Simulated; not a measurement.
Cu2O with Li replacing Cu: Gradients around a point defect

Defect: Li replacing Cu, neutral cell, 48 atoms; a supercell of Cu2O (cuprite type, Pn-3m) built from a COD entry, with the ions relaxed around the defect (PBE).

```xyz
48
Lattice="8.5200 0.0000 0.0000 0.0000 8.5200 0.0000 0.0000 0.0000 8.5200" Properties=species:S:1:pos:R:3 pbc="T T T"
Li    1.0650    1.0650    1.0650
Cu    1.0650    1.0650    5.3250
Cu    1.0650    5.3250    1.0650
Cu    1.0650    5.3250    5.3250
Cu    5.3250    1.0650    1.0650
Cu    5.3250    1.0650    5.3250
Cu    5.3250    5.3250    1.0650
Cu    5.3250    5.3250    5.3250
Cu    1.0934    3.1805    3.1805
Cu    1.0650    3.2394    7.4106
Cu    1.0650    7.4106    3.2394
Cu    1.0366    7.4695    7.4695
Cu    5.3314    3.1997    3.1997
Cu    5.3250    3.1849    7.4651
Cu    5.3250    7.4651    3.1849
Cu    5.3186    7.4503    7.4503
Cu    3.1805    3.1805    1.0934
Cu    3.1997    3.1997    5.3314
Cu    3.2394    7.4106    1.0650
Cu    3.1849    7.4651    5.3250
Cu    7.4106    3.2394    1.0650
Cu    7.4651    3.1849    5.3250
Cu    7.4695    7.4695    1.0366
Cu    7.4503    7.4503    5.3186
Cu    3.1805    1.0934    3.1805
Cu    3.2394    1.0650    7.4106
Cu    3.1997    5.3314    3.1997
Cu    3.1849    5.3250    7.4651
Cu    7.4106    1.0650    3.2394
Cu    7.4695    1.0366    7.4695
Cu    7.4651    5.3250    3.1849
Cu    7.4503    5.3186    7.4503
O     0.0416    0.0416    0.0416
O    -0.0025   -0.0025    4.2555
O    -0.0025    4.2555   -0.0025
O     0.0151    4.2470    4.2470
O     4.2555   -0.0025   -0.0025
O     4.2470    0.0151    4.2470
O     4.2470    4.2470    0.0151
O     4.2618    4.2618    4.2618
O     2.0884    2.0884    2.0884
O     2.1325    2.1325    6.3945
O     2.1325    6.3945    2.1325
O     2.1149    6.4030    6.4030
O     6.3945    2.1325    2.1325
O     6.4030    2.1149    6.4030
O     6.4030    6.4030    2.1149
O     6.3882    6.3882    6.3882
```

Atom numbers follow the list; atoms alike are taken as one site, whose name carries the number of the first.

The defect sits at fractional position (0.1250, 0.1250, 0.1250).

All values are calculated (DFT, r2SCAN, plane waves and PAW, scalar-relativistic, 500 eV cutoff, Γ-centred 2×2×2 k-points, Fermi–Dirac smearing 0.01 eV), not measured.

V_zz is the principal component of the electric field gradient with the largest magnitude, η = (V_xx − V_yy)/V_zz and C_Q = eQV_zz/h.

Moments used: Q(7Li) = -40.10 mb; Q(17O) = -25.58 mb; Q(63Cu) = -220.0 mb.

The last gradient column comes from a run on the pure host: its own cell of 6 atoms at the same lattice, r2SCAN, 8×8×8 k-points, ions relaxed with PBE. Small differences can come from the two k-meshes.

Q: What gradients do the nuclei at and around the defect feel?

A: The run is not spin-polarised.

```csv
site,atoms alike,distance (Å),to the next image (Å),V_zz (10²¹ V/m²),η,C_Q (MHz),V_zz (η) in the pure host
Li,1,0.00,8.52,-0.58,0.00,0.562,Cu -7.84 (0.00)
O33,2,1.77,7.64,-4.59,0.00,2.84,0.00
Cu9,6,2.99,6.74,-8.02,0.01,42.6,-7.84 (0.00)
Cu10,6,3.08,6.71,-7.79,0.14,41.4,-7.84 (0.00)
O34,6,3.53,5.54,0.42,0.57,-0.258,0.00
Cu2,3,4.26,4.26,-7.92,0.09,42.1,-7.84 (0.00)
O36,6,4.62,6.30,-0.046,0.31,0.028,0.00
Cu14,6,5.21,5.21,-7.71,0.00,41.0,-7.84 (0.00)
Cu13,6,5.22,5.23,-7.96,0.04,42.3,-7.84 (0.00)
O40,2,5.54,6.98,-0.17,0.00,0.105,0.00
Cu8,1,7.38,7.38,-7.97,0.00,42.4,-7.84 (0.00)
```

The nearest sites are listed, then the nearest (where missing) and the farthest of each element: 11 of 12 sites, with |V_zz| up to 7.82 on the others.

Against the pure host, among the host's own atoms, the gradient tensor moves most on O33 at 1.77 Å, by 4.59 along its most changed direction (V_zz from 0.00 to -4.59); on Cu8, the farthest listed (7.38 Å), it moves by 0.13.

The impurity has 2 O at 1.77 Å, angle 180°.

The defect repeats with the cell of 48 atoms, so it feels its images. Cu2, Cu14, Cu13 and Cu8 lie about as near to a second image as to the first, so V_zz and η there (zeros too) aren't those beside a lone defect. The relaxation keeps the site symmetry -3m of the start, so the impurity can't leave its site, and an angle of 180° at it is imposed, not found; a start off the site could end lower. Semilocal functionals underestimate gradients at Cu(I) with two or three neighbours, in Cu₂O by a fifth to nearly a half. With a gap of 0.8 eV on this mesh, small gradients can still move by 0.1 × 10²¹ V/m² or more as the k-mesh gets denser. At these positions the forces reach 0.3 eV/Å with r2SCAN.

Cost: of two timed runs behind this (inputs of 6 to 48 atoms), the shorter took 48 s of wall time and the longer 86 s, on 1 to 4 threads of Arm Neoverse N1 or Arm Neoverse V2. Launch command of the longer: `dft run input.yaml --threads 4 --pin off --max-ram 8192MiB --backend cpu --events-out ev --progress --plain --runs-dir out`. The machines were shared with other jobs. The program was a development build.
